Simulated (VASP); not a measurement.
Write the native input for VASP 6.6.1 that does the following.

```
Task                               : single point
Functional                         : PBE0
Potentials or basis                : VASP PAW PBE potentials, release 64 (Cd, O)
Cutoff                             : 520 eV
k mesh                             : 8 × 8 × 8
Occupations                        : fermi-dirac, width 0.05 eV
Spin                               : no spin polarisation
Grid for exact exchange (PRECFOCK) : Fast
Exchange at q = 0                  : truncated
Further INCAR settings             : ALGO = Normal; EDIFF = 1e-07; NBANDS = 16
```

The system is CdO.

```
Cd O
1.0
     0.00000    2.10550    2.10550
     2.10550    0.00000    2.10550
     2.10550    2.10550    0.00000
Cd O
1 1
Direct
  0.00000 0.00000 0.00000
  0.50000 0.50000 0.50000
```

The cell was built by a generator and isn't the measured one.

One way to write it, as run:

POSCAR

```
CdO
1.0
    0.0000000000      2.1055000000      2.1055000000
    2.1055000000      0.0000000000      2.1055000000
    2.1055000000      2.1055000000      0.0000000000
Cd O
1 1
Direct
    0.0000000000      0.0000000000      0.0000000000
    0.5000000000      0.5000000000      0.5000000000
```

INCAR.step1

```
PREC     = Accurate       # precision mode
ENCUT    = 520            # plane-wave cutoff, eV
EDIFF    = 1E-5           # SCF threshold, eV
ISMEAR   = -1             # smearing method
SIGMA    = 0.05           # smearing width, eV
LREAL    = False          # projectors in reciprocal space
LASPH    = True           # aspherical terms in the spheres
NELM     = 60             # most SCF steps
ALGO     = Normal         # electronic algorithm
ISIF     = 2              # what is computed and relaxed
LWAVE    = True           # write WAVECAR
LCHARG   = False          # write CHGCAR
NBANDS   = 16             # bands
GGA      = PE             # functional
```

INCAR.step2

```
PREC     = Accurate       # precision mode
ENCUT    = 520            # plane-wave cutoff, eV
EDIFF    = 1E-7           # SCF threshold, eV
ISMEAR   = -1             # smearing method
SIGMA    = 0.05           # smearing width, eV
LREAL    = False          # projectors in reciprocal space
LASPH    = True           # aspherical terms in the spheres
NELM     = 60             # most SCF steps
ALGO     = Normal         # electronic algorithm
ISIF     = 2              # what is computed and relaxed
LWAVE    = False          # write WAVECAR
LCHARG   = False          # write CHGCAR
GGA      = PE             # functional
LHFCALC  = True           # exact exchange
AEXX     = 0.25           # exact-exchange fraction
PRECFOCK = Fast         
HFRCUT   = -1           
NBANDS   = 16             # bands
ISTART   = 1
```

KPOINTS

```
Automatic mesh
0
Gamma
  8 8 8
```

Potentials or basis: VASP PAW PBE potentials, release 64 (Cd, O).

Run with:

```console
$ cat potpaw_PBE.64/Cd/POTCAR potpaw_PBE.64/O/POTCAR > POTCAR
$ cp INCAR.step1 INCAR
$ mpirun -np 1 vasp_std > vasp.out
$ cp INCAR.step2 INCAR
$ mpirun -np 1 vasp_std > vasp.out
```

It gave:

The pressure is 114.0 GPa and the band gap on the k mesh is 2.53 eV, indirect (least direct gap 5.76 eV).

Caveat: the pressure on the cell as given is tens of GPa; the PAW data sets were made with another functional, which shifts forces and pressure a little.

Wall time 70 min on 1 thread of AMD EPYC 7R13 Processor (Zen 3), with other jobs on the host, peak memory 0.13 GiB.
